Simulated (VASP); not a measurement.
Runs of VASP 6.6.1 on CaS. It takes space group P6_3/mmc (No. 194, hexagonal). The conventional cell has a = 3.972 Å, b = 3.972 Å, c = 6.922 Å, α = 90.00°, β = 90.00°, γ = 120.00°. Ca (site symmetry -3m) is surrounded by 6 S at 2.87 Å. S (site symmetry -6m2) is surrounded by 6 Ca at 2.87 Å. The cell was built by a generator and needn't be a form met in nature.

```csv
task,level,potentials or basis,cell,k mesh,cutoff (eV),smearing,grid for exact exchange (PRECFOCK),screening parameter,mesh quality,gap on the mesh (eV),pressure (GPa),relaxed volume (Å³/atom)
single point,PBE,"VASP PAW PBE potentials, release 64 (Ca_sv, S)",as given,8 × 8 × 4,520,fermi-dirac 0.05 eV,-,-,not flagged,2.57,0.1,-
relaxation of cell and atoms,PBE,"VASP PAW PBE potentials, release 64 (Ca_sv, S)",relaxed,8 × 8 × 4,600,gaussian 0.05 eV,-,-,not flagged,2.57,0.0,(a)
optical spectrum,HSE06,"VASP PAW PBE potentials, release 64 (Ca_sv, S)",as given,4 × 4 × 3,520,tetrahedron,Fast,0.2 1/A,coarse,3.70,-0.3,-
relaxation of cell and atoms,LDA,"VASP PAW LDA potentials, release 64 (Ca_sv, S)",relaxed,8 × 8 × 4,600,gaussian 0.05 eV,-,-,not flagged,(b),0.0,21.96
```

Alike in all rows: no spin polarisation.

Fill in the values left out.

(a) 23.72; (b) 2.22.

Caveats: some runs use coarse meshes; spectra need much finer meshes, so this one isn't converged (some runs); independent-particle spectra lack excitons (some runs); the PAW data sets were made with another functional, which shifts forces and pressure a little (some runs); an odd mesh through Γ misses points on the zone boundary, where band edges often lie (some runs).

Cost: 4 timed runs behind this (inputs of 4 atoms) took 2 to 42 min of wall time each, on one MPI rank of Intel Xeon Platinum 8559C (Emerald Rapids). For example: PBE single point, 2 min; PBE cell relaxation, 2.7 min; LDA cell relaxation, 5.7 min. Launch command: `mpirun -np 1 vasp_std > vasp.out`. Each time covers all that its run computed. The hosts were shared, so the times are rough.
